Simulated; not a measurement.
The elements of this relaxed trial crystal are hidden behind letters.

```
lattice vectors (Å)
   2.7665   -2.7316    0.0000
   2.7665    2.7316    0.0000
  -1.0126    0.0000    4.7748
fractional positions
X 0.0000 0.0000 0.0000
Z 0.1017 0.1017 0.4387
Z 0.8983 0.8983 0.5613
Z 0.5000 0.0000 0.0000
Z 0.0000 0.5000 0.0000
```

Computed with DFT PBE, scalar-relativistic, plane waves, PAW. Plane waves to 420 eV, an 8×8×8 mesh through Γ for the 5-atom cell and 0.10 eV Gaussian smearing; no spin polarisation.

* Space group: C2/m (No. 12)
* Conventional cell: a = 5.533 Å, b = 5.463 Å, c = 4.881 Å, β = 102.0°
* Volume per atom: 14.43 Å³
* Density: 4.41 g/cm³
* Energy over the elements: −0.33 eV/atom
* Gap on the 8×8×8 mesh of the 5-atom cell: 0 eV (a metal)

Energies are uncorrected and count from the elements' standard states at the same level.

**Question.** X is a p-block element of period 5 and Z is a p-block element of period 2. Which elements are they?

**Answer.** X = Te, Z = O, so the formula is TeO4. Density times volume gives a mean mass of 4.41 × 14.43/1.6605 = 38.3 u per atom, and this set has 38.3 u. Among the elements that the hints allow, noble gases aside, only these give it. Te has 4 O at 1.94 Å and 2 O at 2.10 Å; O on a site of symmetry m is surrounded by 1 O at 1.38 Å and 1 Te at 2.10 Å; around O on a site of symmetry -1 lie 2 Te at 1.94 Å.

These runs have no spin–orbit coupling, which can matter for Te. A later test with randomly moved atoms came back to the same energy, though modes that don't fit the test's cell weren't probed.

Of two of the runs behind this (PBE cell relaxation; inputs of 5 atoms), the shorter needed 25 s of wall time and the longer 93 s, on one thread of AMD EPYC 7R43 (Zen 3). Launch command: `dft run input.yaml --threads 1 --pin off --max-ram 2560MiB --backend cpu --events-out ev --progress --plain --runs-dir out`. The hosts were shared, and the program was a development build.
